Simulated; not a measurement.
Ga₂AsN, ordered on the wurtzite lattice with 8 atoms a cell, 8 atoms and 92 valence electrons in a cell of about 133 Å³, was run 6 times in a plane-wave code, each time on 4 threads of Arm Neoverse V2 (shared host).

```
                  run   k mesh  irreducible k  cutoff (eV)  plane waves  bands  SCF iterations  wall time  peak host memory (GiB)
      relaxation, PBE  12×12×2             38          420         2657     56              94       78 s                    0.59
   relaxation, r2SCAN  12×12×2             38          500         3415     56              38       76 s                    0.86
           bands, PBE  12×12×2             38          420         2571     52               8          ?                       ?
 single point, r2SCAN  12×12×2             38          500         3415     52               8       19 s                     0.8
  single point, HSE06    6×6×2             14          420         2571     52              37          ?                       ?
single point, PBE+SOC  12×12×2             38          420         2571    104              15          ?                       ?
```

**Question.** What time and memory did the runs marked ? need?

**Answer.**
```json
{"run": "bands, PBE", "wall time": "16 s", "peak host memory (GiB)": "0.68"}
{"run": "single point, PBE+SOC", "wall time": "89 s", "peak host memory (GiB)": "1.9"}
{"run": "single point, HSE06", "wall time": "3.3 min", "peak host memory (GiB)": "2.8"}
```

Only the levels marked +SOC include spin-orbit coupling.
